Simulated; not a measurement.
Computed properties of PtS

```xyz
4
Lattice="3.6173 0.0000 0.0000 -1.8086 3.1327 0.0000 0.0000 0.0000 6.8373" Properties=species:S:1:pos:R:3 pbc="T T T"
Pt    0.0000    2.0884    0.1143
Pt    1.8086    1.0442    3.5329
S     0.0000    2.0884    2.4565
S     1.8086    1.0442    5.8752
```

Atom numbers follow the list: Pt1, Pt2, S3, S4.

The cell was built from the wurtzite type and relaxed in the same program, and has space group P6_3mc; it needn't be a known or the stable phase.

No spin–orbit coupling, which matters for the heavy atoms here.

Methods: DFT, PBE, all-electron LAPW, scalar-relativistic; DFT, PBE, PAW with the program's default frozen-core files, scalar-relativistic.

For LAPW: a Γ-centred 12×12×7 k mesh, Fermi–Dirac smearing of 0.08 eV, basis error target 0.5 meV/atom, no spin polarisation. PAW takes a cutoff of 420 eV at this cell. The runs share mesh, smearing and spin set-up. Values come from LAPW unless marked.

```json
{
  "Volume per atom": "19.37 Å³",
  "Pressure at this cell": "0.06 GPa"
}
```

(1) Give the computed value. Löwdin charges (with 0.52 e of the cell spilling out of the atomic basis, so their sizes and signs hang on that basis).

(2) Give the computed value. Density of states at the Fermi level (0.2 eV bin).

(3) Band gap: what does the calculation give?

(4) Bader charges (from the PAW run): what does the calculation give?

## Answers

(1) Pt1 0.46, S3 -0.20 e.

(2) 3.01 states/eV per cell.

(3) none: bands cross the Fermi level, a metal.

(4) Pt1 +0.20, S3 -0.20 e.

Cost: of two timed runs behind this (inputs of 4 atoms), the shorter took 67 s of wall time and the longer 6.4 min, on one thread (processor not recorded). Launch command: `dft run input.yaml --threads 1 --pin off --max-ram 3072MiB --backend cpu --events-out ev --progress --plain --runs-dir out`. The program was a development build.
